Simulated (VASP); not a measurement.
TlBr in VASP 6.6.1, single-point calculation

INCAR

```
GGA = PS
LWAVE = .FALSE.
ENCUT = 520
LASPH = .TRUE.
LREAL = .FALSE.
PREC = Accurate
IBRION = -1
NBANDS = 17
EDIFF = 1E-7
SIGMA = 0.5
NSW = 0
ISMEAR = -1
NELM = 120
ISIF = 2
LCHARG = .FALSE.
```

KPOINTS

```
KPOINTS created by Atomic Simulation Environment
0
Gamma
6 6 6
0 0 0
```

POSCAR

```
Tl Br
 1.0000000000000000
    -0.0000000000000000    3.3407209143766226    3.3407209143766226
     3.3407209143766226   -0.0000000000000000    3.3407209143766226
     3.3407209143766226    3.3407209143766226   -0.0000000000000000
 Tl  Br
   1   1
Cartesian
 -0.0000000000000000 -0.0000000000000000 -0.0000000000000000
  3.3407209143766226  3.3407209143766226  3.3407209143766226
```

The recommended PBE PAW datasets give the neutral cell 20 valence electrons.

Command

```
mpirun -np 1 vasp_std
```

Task: Predict the outcome of this run.

Result: It converged. Results: gap between bands v and c on the k mesh 2.07 eV; least direct gap on the k mesh 2.07 eV; pressure -1.0 GPa. Band v is the last that the valence electrons fill when counted band by band, and c is the next.

OSZICAR

```
N       E                     dE             d eps       ncg     rms          rms(c)
DAV:   1     0.938882744832E+02    0.93888E+02   -0.94883E+03   560   0.100E+03
DAV:   2    -0.217866970976E+01   -0.96067E+02   -0.93352E+02   672   0.211E+02
DAV:   3    -0.623069317250E+01   -0.40520E+01   -0.40380E+01   612   0.375E+01
DAV:   4    -0.625983732019E+01   -0.29144E-01   -0.29141E-01   726   0.378E+00
DAV:   5    -0.626011758061E+01   -0.28026E-03   -0.28025E-03   683   0.352E-01    0.301E+00
DAV:   6    -0.607556840404E+01    0.18455E+00   -0.35914E-01   582   0.270E+00    0.167E+00
DAV:   7    -0.606596560470E+01    0.96028E-02   -0.95987E-02   590   0.123E+00    0.789E-01
DAV:   8    -0.606874833087E+01   -0.27827E-02   -0.13017E-02   633   0.712E-01    0.171E-01
DAV:   9    -0.606849994885E+01    0.24838E-03   -0.23655E-03   600   0.243E-01    0.559E-02
DAV:  10    -0.606864768103E+01   -0.14773E-03   -0.29521E-04   591   0.840E-02    0.142E-02
DAV:  11    -0.606866004458E+01   -0.12364E-04   -0.13612E-05   683   0.210E-02    0.104E-02
DAV:  12    -0.606866211265E+01   -0.20681E-05   -0.64381E-06   595   0.161E-02    0.349E-03
DAV:  13    -0.606866224614E+01   -0.13350E-06   -0.85813E-07   723   0.404E-03    0.868E-04
DAV:  14    -0.606866235006E+01   -0.10392E-06   -0.12525E-07   559   0.168E-03    0.787E-04
DAV:  15    -0.606866235927E+01   -0.92032E-08   -0.10384E-08   354   0.559E-04
   1 F= -.60686624E+01 E0= -.59586835E+01  d E =-.219958E+00
```

Standard output (part)

```
POSCAR found type information on POSCAR TlBr
 POSCAR found :  2 types and       2 ions
 LDA part: xc-table for (Slater+PW92), standard interpolation
 POSCAR, INCAR and KPOINTS ok, starting setup
 WAVECAR not read
 entering main loop
```

These settings aren't sound, so the numbers aren't properties of the crystal.

On sound settings PBEsol gives a gap of 2.05 eV on its mesh and a pressure of -1.0 GPa for the intended cell.

The VASP run behind this (2 atoms in its input) took 27 s of wall time on one MPI rank of Intel Xeon Platinum 8488C. The host was shared, so the time is rough.
